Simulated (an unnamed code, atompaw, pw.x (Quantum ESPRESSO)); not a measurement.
## Equation-of-state test of one PAW (atompaw) potential (Au (Z = 79))

```
Element                 : Au
Generator               : atompaw 4.2.0.5
Type                    : PAW
Functional              : PBEsol
Relativity              : scalar-relativistic
Frozen core             : [Kr] 4d10 4f14
Valence charge          : 19
Reference configuration : 5s2 5p6 5d10 6s1 6p0
Partial waves           : 5s (bound): rc 1.50 bohr; 6s (bound): rc 1.90 bohr; 5p (bound): rc 1.75 bohr; 6p (bound, empty): rc 1.90 bohr; 5d (bound): rc 1.25 bohr; 5d channel at 2.4 Ry: rc 1.90 bohr
Local potential         : ultrasoft scheme with l = 3 at -0.5 Ry, radius 1.30 bohr
Core correction         : smooth core density matched at 1.10 bohr
Augmentation charge     : sinc compensation charge, radius 1.60 bohr; PAW radius 1.90 bohr; waves and projectors: custom rrkj gramschmidtortho
```

Atomic tests: cutoffs needed: 70 Ry and 120 Ry (the cutoffs (Ry, on a coarse ladder) from which the occupation-weighted sum of valence levels, in a spherical-Bessel basis at the reference potential, stays within 10 and 1 mRy of its value at 400 Ry); ghost test: no extra level below or beside the all-electron valence levels (s, p, d, f tested) (spherical-Bessel basis up to 400 Ry, 20 bohr box); lowest eigenvalue of the overlap operator: 0.04 (p channel).

Crystal test: fcc Au in pw.x 7.5, no spin, 14³ k-points, Fermi–Dirac smearing 0.01 Ry, cutoffs 145/900 Ry. The reference is all-electron LAPW (unnamed code) with the same functional, mesh and smearing; V0 and B0 come from Birch–Murnaghan fits to the pressures at five volumes. Errors are pseudo minus all-electron; Δ is the rms difference of the E(V) curves that follow from these fits, minima aligned, over ±6 % about the mean V0. Mesh and smearing are coarse, so the numbers serve the comparison and aren't converged zero-temperature values; the lattice is a test structure that the element need not adopt.

| V (Å³/atom) | P all-electron (GPa) | P pseudo (GPa) |
| --- | --- | --- |
| 16.240 | 9.36 | 8.96 |
| 16.668 | 3.84 | 3.48 |
| 17.095 | -0.81 | -1.15 |
| 17.522 | -4.72 | -5.04 |
| 17.950 | -8.01 | -8.29 |

All-electron: a0 = 4.083 Å (V0 = 17.02 Å³/atom), B0 = 175.2 GPa.

Pseudopotential: mean pressure error (GPa): -0.34; a0 (Å): 4.080; a0 error (%): -0.07; B0 error (%): +0.6; Δ (meV/atom): 1.3.

Problem. At the middle volume, how do free energy and pressure move when the wave cutoff is lowered (ecutrho held at 900 Ry)?

Solution.

```
cutoff (Ry)  shift of F (meV/atom)  shift of P (GPa)
         65                  +86.4             -4.88
         87                  +28.2             -0.12
        116                   +5.2             -0.42
```

The run at the middle volume (104 k-points, 10 iterations) took about 77 s on one core of a shared host (Intel(R) Xeon(R) 6975P-C, 192 threads, 378 GiB, load 45).
